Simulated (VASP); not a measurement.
The system is NiSe2.

```
CELL_PARAMETERS angstrom
0.00000 2.94802 2.94802
2.94802 0.00000 2.94802
2.94802 2.94802 0.00000
ATOMIC_POSITIONS crystal
Ni 0.00000 0.00000 0.00000
Se 0.25000 0.25000 0.25000
Se 0.75000 0.75000 0.75000
```

The cell comes from a database or a generator and needn't be the stable form of this composition.

Base run:

- Program: VASP 6.6.1
- Functional: r2SCAN
- Potentials or basis: VASP PAW PBE potentials, release 64 (Ni, Se)
- Cutoff: 520 eV
- k mesh: 6 × 6 × 6
- Occupations: gaussian, width 0.05 eV
- Spin: collinear spin, ferromagnetic start
- Starting moments: [1.0, 0.0, 0.0] μB

Its results: band gap on the k mesh none (metal or under the smearing width); pressure 6.9 GPa; net moment 0.76 μB per cell.

Q: The run is repeated on the same cell with these changes: spin from collinear spin, ferromagnetic start to collinear spin, zero start; moments at the start from [1.0, 0.0, 0.0] to [0.0, 0.0, 0.0]. What comes out?

A: Band gap on the k mesh none (metal or under the smearing width); pressure 6.2 GPa; net moment 0.00 μB per cell.

Caveats: the PAW data sets were made with another functional, which shifts forces and pressure a little; a cell with one magnetic atom can't hold antiferromagnetic order, which such compounds often take (some runs).

Two timed runs behind this (r2SCAN single point; inputs of 3 atoms) needed 1.9 min of wall time each, on one MPI rank of Intel Xeon Platinum 8259CL (Skylake/Cascade Lake). Launch command: `mpirun -np 1 vasp_std > vasp.out`. The hosts were shared with other jobs.
